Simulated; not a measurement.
A trial structure of AuBr was built thus: sheets of the AuCl type stacked in turn (Cmme, No. 67) (elements of the layers in order: AuBr (AuCl type), AuBr (AuCl type)). A sheet's type names the database crystal that the layer was cut from.

```cif
data_structure
_symmetry_space_group_name_H-M 'P 1'
_symmetry_Int_Tables_number 1
_cell_length_a 4.5955
_cell_length_b 4.5955
_cell_length_c 6.9739
_cell_angle_alpha 90.000
_cell_angle_beta 90.000
_cell_angle_gamma 90.000
_cell_volume 147.28
loop_
_atom_site_label
_atom_site_type_symbol
_atom_site_fract_x
_atom_site_fract_y
_atom_site_fract_z
_atom_site_occupancy
Au1 Au 0.00000 0.50000 0.00000 1
Au2 Au 0.50000 0.00000 0.00000 1
Br1 Br 0.75000 0.25000 0.27416 1
Br2 Br 0.25000 0.75000 0.72584 1
```

These are results of an electronic-structure code, DFT PBE+D3(BJ), scalar-relativistic, plane waves, PAW, not measurements. Cutoff 420 eV, Gaussian smearing, Γ-centred meshes. Cell and atoms relax first on a coarse mesh and then on a converged one. In between, the cell is made exact in the group found at 0.06 Å. The steps can't lower the symmetry of their start. No spin polarisation.

A guess keeps its type if space group and coordination stay and the shape of the cell changes little (axis ratios within about 15 %, angles within 6°); the volume may change.

Problem. Will the relaxed cell still be of the starting type?

Solution. It keeps its type. The symmetry stays Cmme (No. 67). The volume per atom shrinks by 24.9 %, from 36.8 to 27.6 Å³. The shortest distance goes from 2.51 Å (Au–Br) to 2.49 Å (Au–Br). Counting neighbours within 15 % of an atom's shortest distance, the start has Au 2, Br 2 and the end Au 2, Br 2.

The last run used an 8×8×4 mesh (in the run's order of axes) for its 4-atom cell and Gaussian smearing of 0.02 eV. Spin–orbit coupling, which can matter for Au, is left out. A later test with randomly moved atoms came back to the same energy, though modes that don't fit the test's cell weren't probed.

Wall time of the runs with 4 atoms in the input, where recorded: PBE+D3(BJ) single point, 3.1 s; PBE+D3(BJ) cell relaxation (3 runs), 17 to 24 s each. They ran on one thread of Intel Xeon Platinum 8488C (Sapphire Rapids). Launch command: `dft run input.yaml --threads 1 --pin off --max-ram 2560MiB --backend cpu --events-out ev --progress --plain --runs-dir out`. The times give a sense of scale, and aren't a controlled comparison. The hosts were shared, so the times are rough. The program was a development build.
